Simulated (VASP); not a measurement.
# CdO (Pm-3m) in VASP: a series of runs

Runs on CdO. Level: PBE. Tasks: relaxation of cell and atoms.

Program: VASP 6.6.1. These are calculated values, not measurements. Logs are shortened: lines on timing, memory, paths and dates and some standing lists are left out, and cuts for length are marked.

## 1. The structure

The structure is cubic, space group Pm-3m (No. 221). Conventional cell: a = 2.841 Å, b = 2.841 Å, c = 2.841 Å, α = 90.00°, β = 90.00°, γ = 90.00°. Cd (site symmetry m-3m) has 8 O at 2.46 Å as nearest neighbours. O (site symmetry m-3m) is surrounded by 8 Cd at 2.46 Å.

The cell was built by a generator and needn't be a form met in nature.

## 2. Relaxation of cell and atoms, PBE, target pressure 18 GPa, at which the enthalpy is minimised

File INCAR:

```
SYSTEM = CdO
ALGO = Fast
EDIFF = 1E-7
EDIFFG = -0.002
ENCUT = 520
GGA = PE
IBRION = 2
ISIF = 3
ISMEAR = 0
LASPH = .TRUE.
LCHARG = .FALSE.
LREAL = .FALSE.
LWAVE = .FALSE.
NELM = 80
NSW = 80
PREC = Accurate
PSTRESS = 180.0
SIGMA = 1.0
```

File KPOINTS:

```
k-points
0
G
  14 14 14
  0 0 0
```

File POSCAR:

```
CdO                                     
1.0
    2.8406281467      0.0000000000      0.0000000000
   -0.0000000000      2.8406281467      0.0000000000
   -0.0000000000     -0.0000000000      2.8406281467
  Cd              O             
     1     1
Direct
     0.0000000000000000    0.0000000000000000    0.0000000000000000
     0.5000000000000000    0.5000000000000000    0.5000000000000000
```

Potentials or basis: VASP PAW PBE potentials, release 64 (Cd, O).

Launch:

```bash
> cat potpaw_PBE.64/Cd/POTCAR potpaw_PBE.64/O/POTCAR > POTCAR
> mpirun -np 1 vasp_std > vasp.out
```

OUTCAR:

```text
SYSTEM = CdO
   EDIFF = 1E-7
   EDIFFG = -0.002
   ENCUT = 520
   GGA = PE
   IBRION = 2
   ISIF = 3
   ISMEAR = 0
   LASPH = .TRUE.
   LREAL = .FALSE.
   NELM = 80
   NSW = 80
   PREC = Accurate
   PSTRESS = 180.0

 ion  position               nearest neighbor table
   1  0.000  0.000  0.000-   2 2.46   2 2.46   2 2.46   2 2.46   2 2.46   2 2.46   2 2.46   2 2.46

   2  0.500  0.500  0.500-   1 2.46   1 2.46   1 2.46   1 2.46   1 2.46   1 2.46   1 2.46   1 2.46

  LATTYP: Found a simple cubic cell.
 ALAT       =     2.8406281467

  Lattice vectors:

 A1 = (   2.8406281467,   0.0000000000,   0.0000000000)
 A2 = (   0.0000000000,   2.8406281467,   0.0000000000)
 A3 = (   0.0000000000,   0.0000000000,   2.8406281467)

Analysis of symmetry for initial positions (statically):
=====================================================================
 Subroutine PRICEL returns:
 Original cell was already a primitive cell.

 Routine SETGRP: Setting up the symmetry group for a
 simple cubic supercell.

 Subroutine GETGRP returns: Found 48 space group operations
 (whereof 48 operations were pure point group operations)
 out of a pool of 48 trial point group operations.

The static configuration has the point symmetry O_h .

Analysis of symmetry for dynamics (positions and initial velocities):
=====================================================================
 Subroutine PRICEL returns:
 Original cell was already a primitive cell.

 Routine SETGRP: Setting up the symmetry group for a
 simple cubic supercell.

 Subroutine GETGRP returns: Found 48 space group operations
 (whereof 48 operations were pure point group operations)
 out of a pool of 48 trial point group operations.

The dynamic configuration has the point symmetry O_h .

 Subroutine INISYM returns: Found 48 space group operations
 (whereof 48 operations are pure point group operations),
 and found     1 'primitive' translations

----------------------------------------------------------------------------------------

                                     Primitive cell

  volume of cell :      22.9215

  direct lattice vectors                    reciprocal lattice vectors
     2.840628147  0.000000000  0.000000000     0.352034814  0.000000000  0.000000000
     0.000000000  2.840628147  0.000000000     0.000000000  0.352034814  0.000000000
     0.000000000  0.000000000  2.840628147     0.000000000  0.000000000  0.352034814

  length of vectors
     2.840628147  2.840628147  2.840628147     0.352034814  0.352034814  0.352034814

  position of ions in fractional coordinates (direct lattice)
     0.000000000  0.000000000  0.000000000
     0.500000000  0.500000000  0.500000000

  ion indices of the primitive-cell ions
   primitive index   ion index
                 1           1
                 2           2

----------------------------------------------------------------------------------------

 KPOINTS: k-points

Automatic generation of k-mesh.
 Grid dimensions read from file:
 generate k-points for:   14   14   14

 Generating k-lattice:

  Cartesian coordinates                     Fractional coordinates (reciprocal lattice)
     0.025145344  0.000000000  0.000000000     0.071428571  0.000000000  0.000000000
     0.000000000  0.025145344  0.000000000     0.000000000  0.071428571  0.000000000
     0.000000000  0.000000000  0.025145344     0.000000000  0.000000000  0.071428571

  Length of vectors
     0.025145344  0.025145344  0.025145344

  Shift w.r.t. Gamma in fractional coordinates (k-lattice)
     0.000000000  0.000000000  0.000000000

 Subroutine IBZKPT returns following result:
 ===========================================

 Found    120 irreducible k-points:

 Following reciprocal coordinates:
            Coordinates               Weight
  0.000000  0.000000  0.000000      1.000000
  0.071429  0.000000  0.000000      6.000000
  0.142857  0.000000  0.000000      6.000000
  0.214286  0.000000  0.000000      6.000000
  0.285714  0.000000  0.000000      6.000000
  0.357143  0.000000  0.000000      6.000000
[... 16 lines left out ...]
  0.285714  0.214286  0.000000     24.000000
  0.357143  0.214286  0.000000     24.000000
 [... further k-points ...]
   k-points           NKPTS =    120   k-points in BZ     NKDIM =    120   number of bands    NBANDS=     13
   number of dos      NEDOS =    301   number of ions     NIONS =      2
   total plane-waves  NPLWV =  13824
   dimension x,y,z NGX =    24 NGY =   24 NGZ =   24
   dimension x,y,z NGXF=    48 NGYF=   48 NGZF=   48
   ions per type =               1   1
   NGX,Y,Z   is equivalent  to a cutoff of  14.05, 14.05, 14.05 a.u.
   NGXF,Y,Z  is equivalent  to a cutoff of  28.09, 28.09, 28.09 a.u.
 SYSTEM =  CdO
   PREC   = accura    normal or accurate (medium, high low for compatibility)
   ISTART =      0    job   : 0-new  1-cont  2-samecut
   ICHARG =      2    charge: 1-file 2-atom 10-const
   ISPIN  =      1    spin polarized calculation?
   LNONCOLLINEAR =      F non collinear calculations
   LSORBIT =      F    spin-orbit coupling
   LASPH  =      T    aspherical Exc in radial PAW
   ENCUT  =  520.0 eV  38.22 Ry    6.18 a.u.   5.28  5.28  5.28*2*pi/ulx,y,z
   NELM   =     80;   NELMIN=  2; NELMDL= -5     # of ELM steps
   EDIFF  = 0.1E-06   stopping-criterion for ELM
   LREAL  =      F    real-space projection
   EDIFFG = -.2E-02   stopping-criterion for IOM
   NSW    =     80    number of steps for IOM
   IBRION =      2    ionic relax: 0-MD 1-quasi-New 2-CG
   NFREE  =      1    steps in history (QN), initial steepest desc. (CG)
   ISIF   =      3    stress and relaxation
   ISYM   =      2    0-nonsym 1-usesym 2-fastsym
   POTIM  = 0.5000    time-step for ionic-motion
   TEBEG  =    0.0;   TEEND  =   0.0 temperature during run
   PSTRESS=  180.0 pullay stress
   NELECT =      18.0000    total number of electrons
   NUPDOWN=      -1.0000    fix difference up-down
   EMIN   =  10.00;   EMAX   =-10.00  energy-range for DOS
   EFERMI =   0.00;   METHOD = LEGACY
   ISMEAR =     0;   SIGMA  =   1.00  broadening in eV -4-tet -1-fermi 0-gaus
   EFERMI_NEDOS =   21; number of points for ismear=-14 and -15
   IALGO  =     68    algorithm
   IMIX   =      4    mixing-type and parameters
     AMIX     =   0.40;   BMIX     =  1.00
     AMIX_MAG =   1.60;   BMIX_MAG =  1.00
  volume/ion in A,a.u.               =      11.46        77.34
  Fermi-wavevector in a.u.,A,eV,Ry     =   1.510374  2.854194 31.038029  2.281231
  Thomas-Fermi vector in A             =   2.620573
   LORBIT       =      0    0 simple, 1 ext, 2 COOP (PROOUT), +10 PAW based schemes
   GGA     = PE    functional components
   LHFCALC =     F    Hartree Fock is set to
   AEXX    =    0.0000 exact exchange contribution
   IVDW    =     0    specifies the selected vdW correction
   LEPSILON=     F    determine dielectric tensor
   LRPA    =     F    only Hartree local field effects (RPA)
 conjugate gradient relaxation of ions
 non-spin polarized calculation
 RMM-DIIS sequential band-by-band and
 Gauss-broadening in eV      SIGMA  =   1.00
  energy-cutoff  :      520.00
  volume of cell :       22.92
 maximum number of plane-waves:       628
 NGX is ok and might be reduce to    24
   NGX = 11   NGY = 11   NGZ = 11

--------------------------------------- Ionic step        1  -------------------------------------------

 number of electron      18.0000011 magnetization

 Free energy of the ion-electron system (eV)
  ---------------------------------------------------
  ext. energy  EPLUGINS =         0.00000000
  ---------------------------------------------------
  free energy    TOTEN  =        -6.85318278 eV

  energy without entropy =       -6.76037192  energy(sigma->0) =       -6.80677735

------------------------ aborting loop because EDIFF is reached ----------------------------------------

  FORCE on cell =-STRESS in cart. coord.  units (eV):
  Direction    XX          YY          ZZ          XY          YZ          ZX
  --------------------------------------------------------------------------------------
  -------------------------------------------------------------------------------------
  Total        2.6083639      2.6083639      2.6083639     -0.0000000     -0.0000000      0.0000000
  in kB      182.3205429    182.3205429    182.3205429     -0.0000000     -0.0000000      0.0000000
  external PRESSURE =       2.3205429 kB  Pullay stress =     180.0000000 kB
[... 61 lines left out ...]
  enthalpy is  TOTEN    =        -4.2780113127 eV   P V=        2.5813566388

--------------------------------------- Ionic step        3  -------------------------------------------

 number of electron      18.0000011 magnetization

 Free energy of the ion-electron system (eV)
  ---------------------------------------------------
  ext. energy  EPLUGINS =         0.00000000
  ---------------------------------------------------
  free energy    TOTEN  =        -6.85604920 eV

  energy without entropy =       -6.76293802  energy(sigma->0) =       -6.80949361

 E-fermi :   4.2099     XC(G=0): -12.5575

 val. band max:        3.8281391302   @ k =   0.1429   0.0000   0.0000
 cond. band min:       4.2195396067   @ k =   0.1429   0.0714   0.0000
 fundamental gap:      0.3914004766
 Fermi energy:         4.2099150048

 k-point     1 :       0.0000    0.0000    0.0000
  band No.  band energies     occupation
      1     -14.5872      2.00000
      2      -5.2665      2.00000
      3      -5.2665      2.00000
      4      -3.3863      2.00000
      5      -3.3863      2.00000
      6      -3.3863      2.00000
      7       1.9633      1.99851
      8       1.9680      1.99848
      9       1.9680      1.99848
     10       1.9680      1.99848
     11      17.9285      0.00000
     12      17.9285      0.00000
     13      20.2700      0.00000
[... 353 lines left out ...]
 k-point    24 :       0.3571    0.2143    0.0000
  band No.  band energies     occupation
      1     -13.6705      2.00000
      2      -5.0246      2.00000
      3      -4.4500      2.00000
      4      -4.1090      2.00000
      5      -3.9892      2.00000
      6      -3.5723      2.00000
      7      -1.0488      2.00000
      8       1.0832      1.99999
      9       2.9497      1.92530
     10       7.5764      0.00000
     11      11.7016      0.00000
     12      15.2531      0.00000
     13      19.4579      0.00000

 [... further k-points ...]

------------------------ aborting loop because EDIFF is reached ----------------------------------------

  FORCE on cell =-STRESS in cart. coord.  units (eV):
  Direction    XX          YY          ZZ          XY          YZ          ZX
  --------------------------------------------------------------------------------------
  -------------------------------------------------------------------------------------
  Total        2.5783374      2.5783374      2.5783374      0.0000000      0.0000000     -0.0000000
  in kB      180.0226381    180.0226381    180.0226381      0.0000000      0.0000000     -0.0000000
  external PRESSURE =       0.0226381 kB  Pullay stress =     180.0000000 kB
[... 17 lines left out ...]
  FREE ENERGIE OF THE ION-ELECTRON SYSTEM (eV)
  ---------------------------------------------------
  free  energy   TOTEN  =        -6.8560492047 eV

  energy  without entropy=       -6.7629380197  energy(sigma->0) =       -6.80949361

  enthalpy is  TOTEN    =        -4.2780360702 eV   P V=        2.5780131346

 reached required accuracy - stopping structural energy minimisation
```

Run time: 24 s. Hardware: 1 thread of Intel Xeon 6975P-C (Granite Rapids), shared host; peak memory 0.17 GiB.

What came out:

- Free energy: -6.8560 eV
- Relaxed volume: 11.47 Å³/atom
- Relaxed cell: a = 2.842 Å, b = 2.842 Å, c = 2.842 Å, α = 90.00°, β = 90.00°, γ = 90.00°
- Space group after relaxing (to 0.05 Å): Pm-3m (No. 221)
- Energy change on relaxing (the enthalpy is what falls): -1.4 meV/atom
- Ionic steps: 3
- Pressure after relaxing: 18.0 GPa
- Band gap on the k mesh: none (metal or under the smearing width)

The path:
| step | energy change (eV) | largest force (eV/Å) | pressure (GPa) | volume (Å³) |
| --- | --- | --- | --- | --- |
| 1 | 0.0000 | 0.0000 | 18.23 | 22.92 |
| 2 | -0.0062 | 0.0000 | 17.74 | 22.98 |
| 3 | -0.0029 | 0.0000 | 18.00 | 22.95 |

Final structure:
```xyz
2
Lattice="2.8417 0.0000 0.0000 0.0000 2.8417 0.0000 0.0000 0.0000 2.8417" Properties=species:S:1:pos:R:3 pbc="T T T"
Cd    0.0000    0.0000    0.0000
O     1.4208    1.4208    1.4208
```

Caveat: the cell is relaxed towards a set pressure, so the enthalpy falls and the energy may rise.

## 3. Relaxation of cell and atoms, PBE, target pressure 0.0001 GPa, at which the enthalpy is minimised

Changes to INCAR since step 2:

```diff
@@ -16,3 +16,3 @@
 PREC = Accurate
-PSTRESS = 180.0
+PSTRESS = 0.001
 SIGMA = 1.0
```

KPOINTS is that of step 2.

File POSCAR:

```
CdO                                     
1.0
    2.8416749637     -0.0000000000      0.0000000000
   -0.0000000000      2.8416749637     -0.0000000000
   -0.0000000000     -0.0000000000      2.8416749637
  Cd              O             
     1     1
Direct
     0.0000000000000000    0.0000000000000000    0.0000000000000000
     0.5000000000000000    0.5000000000000000    0.5000000000000000
```

Potentials or basis: VASP PAW PBE potentials, release 64 (Cd, O).

Launch:

```bash
> cat potpaw_PBE.64/Cd/POTCAR potpaw_PBE.64/O/POTCAR > POTCAR
> mpirun -np 1 vasp_std > vasp.out
```

OUTCAR:

```text
SYSTEM = CdO
   EDIFF = 1E-7
   EDIFFG = -0.002
   ENCUT = 520
   GGA = PE
   IBRION = 2
   ISIF = 3
   ISMEAR = 0
   LASPH = .TRUE.
   LREAL = .FALSE.
   NELM = 80
   NSW = 80
   PREC = Accurate
   PSTRESS = 0.001

 ion  position               nearest neighbor table
   1  0.000  0.000  0.000-   2 2.46   2 2.46   2 2.46   2 2.46   2 2.46   2 2.46   2 2.46   2 2.46

   2  0.500  0.500  0.500-   1 2.46   1 2.46   1 2.46   1 2.46   1 2.46   1 2.46   1 2.46   1 2.46

  LATTYP: Found a simple cubic cell.
 ALAT       =     2.8416749637

  Lattice vectors:

 A1 = (   2.8416749637,   0.0000000000,   0.0000000000)
 A2 = (   0.0000000000,   2.8416749637,   0.0000000000)
 A3 = (   0.0000000000,   0.0000000000,   2.8416749637)

Analysis of symmetry for initial positions (statically):
=====================================================================
 Subroutine PRICEL returns:
 Original cell was already a primitive cell.

 Routine SETGRP: Setting up the symmetry group for a
 simple cubic supercell.

 Subroutine GETGRP returns: Found 48 space group operations
 (whereof 48 operations were pure point group operations)
 out of a pool of 48 trial point group operations.

The static configuration has the point symmetry O_h .

Analysis of symmetry for dynamics (positions and initial velocities):
=====================================================================
 Subroutine PRICEL returns:
 Original cell was already a primitive cell.

 Routine SETGRP: Setting up the symmetry group for a
 simple cubic supercell.

 Subroutine GETGRP returns: Found 48 space group operations
 (whereof 48 operations were pure point group operations)
 out of a pool of 48 trial point group operations.

The dynamic configuration has the point symmetry O_h .

 Subroutine INISYM returns: Found 48 space group operations
 (whereof 48 operations are pure point group operations),
 and found     1 'primitive' translations

----------------------------------------------------------------------------------------

                                     Primitive cell

[... 136 lines left out ...]
  ---------------------------------------------------
  ext. energy  EPLUGINS =         0.00000000
  ---------------------------------------------------
  free energy    TOTEN  =        -6.85606463 eV

  energy without entropy =       -6.76295177  energy(sigma->0) =       -6.80950820

------------------------ aborting loop because EDIFF is reached ----------------------------------------

  FORCE on cell =-STRESS in cart. coord.  units (eV):
  Direction    XX          YY          ZZ          XY          YZ          ZX
  --------------------------------------------------------------------------------------
  -------------------------------------------------------------------------------------
  Total        2.5783963      2.5783963      2.5783963      0.0000000      0.0000000     -0.0000000
  in kB      180.0267510    180.0267510    180.0267510      0.0000000      0.0000000     -0.0000000
  external PRESSURE =     180.0257510 kB  Pullay stress =       0.0010000 kB
[... 63 lines left out ...]
--------------------------------------- Ionic step        3  -------------------------------------------

 number of electron      17.9999995 magnetization

 Free energy of the ion-electron system (eV)
  ---------------------------------------------------
  ext. energy  EPLUGINS =         0.00000000
  ---------------------------------------------------
  free energy    TOTEN  =        -6.98977001 eV

  energy without entropy =       -6.86391830  energy(sigma->0) =       -6.92684416

 E-fermi :   3.1803     XC(G=0): -11.9266

 val. band max:        2.9554060621   @ k =   0.1429   0.0714   0.0000
 cond. band min:       3.2485885775   @ k =   0.1429   0.0714   0.0714
 fundamental gap:      0.2931825153
 Fermi energy:         3.1803258746

 k-point     1 :       0.0000    0.0000    0.0000
  band No.  band energies     occupation
      1     -14.8577      2.00000
      2      -5.9047      2.00000
      3      -5.9047      2.00000
      4      -4.4113      2.00000
      5      -4.4113      2.00000
      6      -4.4113      2.00000
      7       0.6149      1.99971
      8       1.2354      1.99405
      9       1.2354      1.99405
     10       1.2354      1.99405
     11      16.2534      0.00000
     12      16.2534      0.00000
     13      17.9075      0.00000
[... 354 lines left out ...]
  band No.  band energies     occupation
      1     -14.1438      2.00000
      2      -5.6736      2.00000
      3      -5.1705      2.00000
      4      -4.9556      2.00000
      5      -4.8607      2.00000
      6      -4.5544      2.00000
      7      -1.7636      2.00000
      8       0.3577      1.99993
      9       2.0254      1.89758
     10       6.0112      0.00006
     11       9.9620      0.00000
     12      13.3586      0.00000
     13      17.9472      0.00000

 [... further k-points ...]

------------------------ aborting loop because EDIFF is reached ----------------------------------------

  FORCE on cell =-STRESS in cart. coord.  units (eV):
  Direction    XX          YY          ZZ          XY          YZ          ZX
  --------------------------------------------------------------------------------------
  -------------------------------------------------------------------------------------
  Total       -0.0007923     -0.0007923     -0.0007923     -0.0000000     -0.0000000     -0.0000000
  in kB       -0.0496142     -0.0496142     -0.0496142     -0.0000000     -0.0000000     -0.0000000
  external PRESSURE =      -0.0506142 kB  Pullay stress =       0.0010000 kB
[... 21 lines left out ...]
  energy  without entropy=       -6.8639183007  energy(sigma->0) =       -6.92684416

  enthalpy is  TOTEN    =        -6.9897540449 eV   P V=        0.0000159684

 reached required accuracy - stopping structural energy minimisation
```

It took 28 s on 1 thread of Intel Xeon 6975P-C (Granite Rapids), shared host; peak memory 0.17 GiB.

What came out:

```yaml
Free_energy: -6.9898 eV
Relaxed_volume: 12.79 Å³/atom
Relaxed_cell: a = 2.947 Å, b = 2.947 Å, c = 2.947 Å, α = 90.00°, β = 90.00°, γ = 90.00°
Space_group_after_relaxing_to_0.05_Å: Pm-3m (No. 221)
Energy_change_on_relaxing_the_enthalpy_is_what_falls: -66.9 meV/atom
Ionic_steps: 3
Pressure_after_relaxing: 0.0 GPa
Band_gap_on_the_k_mesh: none (metal or under the smearing width)
```

Step by step:
| step | energy change (eV) | largest force (eV/Å) | pressure (GPa) | volume (Å³) |
| --- | --- | --- | --- | --- |
| 1 | 0.0000 | 0.0000 | 18.00 | 22.95 |
| 2 | -0.0824 | 0.0000 | -8.04 | 27.50 |
| 3 | -0.1337 | 0.0000 | 0.00 | 25.58 |

Final structure:
```yaml
crystal:
  lattice:
    - [2.94662, 0.00000, 0.00000]
    - [0.00000, 2.94662, 0.00000]
    - [0.00000, 0.00000, 2.94662]
  atoms:
    - { symbol: Cd, position: [0.00000, 0.00000, 0.00000] }
    - { symbol: O, position: [0.50000, 0.50000, 0.50000] }
```

Caveat: the cell is relaxed towards a set pressure, so the enthalpy falls and the energy may rise.

(Part 1 of 2 ends here.)
